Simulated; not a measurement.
**A sheet of WS2 under strain**

A free-standing layer, 3 atoms in a cell of 3.168 × 3.168 Å at 120° (1T type), 3.19 Å between its outer nuclei, built from a prototype, its stability not tested in these runs. The program: PBE+D3(BJ), PAW, 420 eV, 15×15×1 mesh. It is strained by x per cent equally along both axes, atoms relaxed; y is the tensile stress along x per length. The small cell can't ripple, as a free sheet would under compression.

```tsv
x (%)	y (N/m)	vacuum level over E_F (eV)
-4.0	-4.79	4.92
-2.0	-1.89	4.86
0.0	0.02	4.85
2.0	1.90	4.85
4.0	3.64	4.92
7.0	?	?
```

**Question.** Fit y = c1 x + c2 x² to the other rows, give the stiffness, and predict the missing row.

**Answer.** Least squares on the rows shown. y = 1.032 x − 0.03375 x². The stiffness C11 + C12 is 100 c1 = 103 N/m, and the parabola would peak at x = 15 %, far outside the rows, so that is no strength. With a term in x³ added, the coefficient of x becomes 0.9121, 12 % less, which shows how far this figure hangs on the form. At x = 7.0 the fit asked for gives 5.57 N/m. The run gave 5.60 N/m, so the fit is 0.03 N/m too low, within the rms miss on the fitted rows (0.15 N/m). The form still works here, 38 % of the fitted range beyond its end.

In the withheld run the vacuum level lies 5.01 eV over E_F. Spin–orbit coupling is left out, which can shift energies with elements as heavy as these.

Wall times with 3 atoms in the input, where recorded: PBE+D3(BJ) cell relaxation, 32 s; PBE+D3(BJ) relaxation (5 runs), 31 to 42 s each. They ran on one thread (processor not recorded). The times give a sense of scale, and aren't a controlled comparison. The program was a development build.
